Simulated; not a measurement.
**CeTe2 (UAs2 type): equation of state**

An exercise on one series of results from a longer session: the logs are not shown, and one member is left open.

Method: DFT PBE, scalar-relativistic, plane waves, PAW.

1 further run of the same task is left out (for a known fault of the program).

### Starting point

Symmetry: P4/nmm, No. 129, tetragonal system. The conventional cell has a = 4.537 Å, b = 4.537 Å, c = 8.908 Å, α = 90.00°, β = 90.00°, γ = 90.00°. Ce (site symmetry 4mm) has 9 Te at 3.27 to 3.32 Å as nearest neighbours. Te (site symmetry 4mm) has 5 Ce at 3.27 to 3.32 Å as nearest neighbours. Te (site symmetry -4m2) has 4 Te at 3.21 Å and 4 Ce at 3.29 Å as nearest neighbours.

As a file:

```cif
data_structure
_symmetry_space_group_name_H-M 'P 1'
_symmetry_Int_Tables_number 1
_cell_length_a 4.5367
_cell_length_b 4.5367
_cell_length_c 8.9079
_cell_angle_alpha 90.000
_cell_angle_beta 90.000
_cell_angle_gamma 90.000
_cell_volume 183.34
loop_
_atom_site_label
_atom_site_type_symbol
_atom_site_fract_x
_atom_site_fract_y
_atom_site_fract_z
_atom_site_occupancy
Ce1 Ce 0.50000 0.00000 0.26781 1
Ce2 Ce 0.00000 0.50000 0.73219 1
Te1 Te 0.50000 0.00000 0.63455 1
Te2 Te 0.00000 0.50000 0.36545 1
Te3 Te 0.00000 0.00000 0.00000 1
Te4 Te 0.50000 0.50000 0.00000 1
```

This cell comes from an earlier session at PBE: 30.557 Å³/atom at -0.02 GPa, on a 6×6×4 mesh.

Volume factors to run: 0.980, 1.020, 0.960, 1.040, 1.070, 1.100, 0.945.

Set-up of the first run:

input.yaml

```yaml
crystal:
  lattice:
    - [4.5062827045, 0.0, 0.0]
    - [0.0, 4.5062827045, 0.0]
    - [0.0, 0.0, 8.8480764913]
  atoms:
    - { symbol: Ce, position: [0.5, 0.0, 0.2678110703] }
    - { symbol: Ce, position: [0.0, 0.5, 0.7321889297] }
    - { symbol: Te, position: [0.5, 0.0, 0.6345535238] }
    - { symbol: Te, position: [0.0, 0.5, 0.3654464762] }
    - { symbol: Te, position: [0.0, 0.0, 0.0] }
    - { symbol: Te, position: [0.5, 0.5, 0.0] }
basis:
  ecutwfc: 420
  ecutrho_ratio: 4
kpoints:
  mp_grid: { grid: [6, 6, 4] }
hamiltonian:
  xc: pbe
scf:
  occupations: { method: gaussian, width: 0.05 }
output:
  forces: true
  stress: true
  eigenvalues: true
relax:
  f_tol: 0.01
  max_steps: 40
  cell: { stress_tol: 0.1, fix: [volume] }
```

Run with:

```bash
$ dft run input.yaml --threads 4 --pin off --max-ram 8192MiB --backend cpu --events-out ev --progress --plain --runs-dir out
```

Among the steps run: Scaling the volume by 0.980; Scaling the volume by 1.020; Volume × 0.960; Volume × 1.040; Scaling the volume by 1.070; Volume × 1.100; At 0.945 of the relaxed volume.

One table of the session follows, with a row left open; its other results are not shown here.

It belongs to the step «Energy and pressure against volume». 

| volume (Å³/atom) | energy (meV/atom) | pressure (GPa) |
| --- | --- | --- |
| 28.876 | 16.62 | 3.37 |
| 29.335 | ? | ? |
| 29.946 | 1.99 | 1.11 |
| 30.557 | 0.00 | -0.02 |
| 31.168 | 2.10 | -1.02 |
| 31.779 | 7.88 | -1.92 |
| 32.696 | 22.62 | -3.11 |
| 33.613 | 43.65 | -4.13 |

Estimate the missing values for volume (Å³/atom) = 29.335.

Worked estimate for «energy (meV/atom)». A straight line through the neighbours (28.876, 16.62) and (29.946, 1.99) gives 16.62 + (1.99 − 16.62) × (29.335 − 28.876) / (29.946 − 28.876) = 10.34; a parabola fitted to 3 rows on both sides gives 8.61.

**Answer.** energy (meV/atom): 8.49; pressure (GPa): 2.35. In «energy (meV/atom)» the line misses by +1.85 and the parabola by +0.12.

Wall times with 6 atoms in the input, where recorded: PBE fixed-volume relaxation (7 runs), 25 to 31 s each; PBE single point, 46 s. They ran on 4 threads of Arm Neoverse V1. Each time covers all that its run computed. The hosts were shared with other jobs. The program was a development build.
